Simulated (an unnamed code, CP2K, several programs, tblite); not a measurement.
Energy against volume for Ag2HgSnSe4 (kesterite), at fixed shape and fractional coordinates, computed by several methods (PBE and r2SCAN, where shown, with plane waves in the unnamed code); the cell shown is that of r2SCAN. With free coordinates or axes held, a curve is too stiff, and on another method's shape its minimum isn't the method's own volume. Space group I-4 (No. 82), tetragonal; conventional cell a = 6.131 Å, c = 12.019 Å, 28.24 Å³ an atom. Around Ag lie 4 Se at 2.66 Å; around Ag lie 4 Se at 2.64 Å; around Hg lie 4 Se at 2.68 Å; around Sn lie 4 Se at 2.57 Å; around Se lie 1 Sn at 2.57 Å and 2 Ag at 2.64–2.66 Å and 1 Hg at 2.68 Å. Simulation only: spin-unpolarised, and no claim that this is the phase found in nature. Energies count from each curve's lowest point; fits are third-order Birch-Murnaghan.

```cif
data_structure
_symmetry_space_group_name_H-M 'I-4'
_symmetry_Int_Tables_number 82
_cell_length_a 6.1312
_cell_length_b 6.1312
_cell_length_c 12.0188
_cell_angle_alpha 90.000
_cell_angle_beta 90.000
_cell_angle_gamma 90.000
_cell_volume 451.80
loop_
_atom_site_label
_atom_site_type_symbol
_atom_site_symmetry_multiplicity
_atom_site_Wyckoff_symbol
_atom_site_fract_x
_atom_site_fract_y
_atom_site_fract_z
_atom_site_occupancy
Ag1 Ag 2 a 0.00000 0.00000 0.00000 1
Ag2 Ag 2 c 0.00000 0.50000 0.25000 1
Hg1 Hg 2 d 0.50000 0.00000 0.25000 1
Sn1 Sn 2 b 0.50000 0.50000 0.00000 1
Se1 Se 8 g 0.24020 0.75385 0.37821 1
```

light PBE (260 eV, its own mesh), on the shape of the cell shown:
```csv
V (Å³/atom),E (meV/atom)
25.979,82.05
27.108,40.06
28.238,24.41
29.367,0.00
30.497,22.58
31.626,9.54
```
The points scatter about a smooth fit, as a low cutoff and a light mesh can make them, so no fit is quoted.

PBE/DZVP (CP2K), on the shape of the cell shown:

| V (Å³/atom) | E (meV/atom) |
| --- | --- |
| 24.849 | 148.34 |
| 26.543 | 54.04 |
| 28.238 | 9.39 |
| 29.932 | 0.00 |
| 31.626 | 15.78 |

V₀ = 29.63 Å³ an atom and B₀ = 44 GPa.

Task: r2SCAN, on the shape of its own relaxed cell, gives
```
V (Å³/atom)  E (meV/atom)
     26.543         18.67
     27.391          4.36
     28.238          0.00
     29.085          3.95
     29.932         14.88
```
What equilibrium volume and bulk modulus follow?

Result: V₀ = 28.23 Å³ an atom and B₀ = 52 GPa.

GFN1-xTB (tblite), on the shape of the cell shown, as a cluster of 64 atoms at the zone centre:
```tsv
V (Å³/atom)	E (meV/atom)
24.849	38.64
26.543	0.00
28.238	1.53
29.932	32.02
31.626	83.77
```
V₀ = 27.30 Å³ an atom and B₀ = 52 GPa.

PBE, on the shape of its own relaxed cell:
```
V (Å³/atom)  E (meV/atom)
     27.382         16.81
     28.256          3.93
     29.130          0.00
     30.004          3.55
     30.878         13.36
```
V₀ = 29.13 Å³ an atom and B₀ = 46 GPa.

Wall-clock times, where recorded: PBE single point in the unnamed code (11 runs, 8 atoms), 1.5 to 26 s each on 2 threads; r2SCAN single point in the unnamed code (5 runs, 8 atoms), 49 to 62 s each on 2 threads. They ran on Arm Neoverse V2. Each time covers all that its run computed. The hosts were shared, and the unnamed code was a development build.
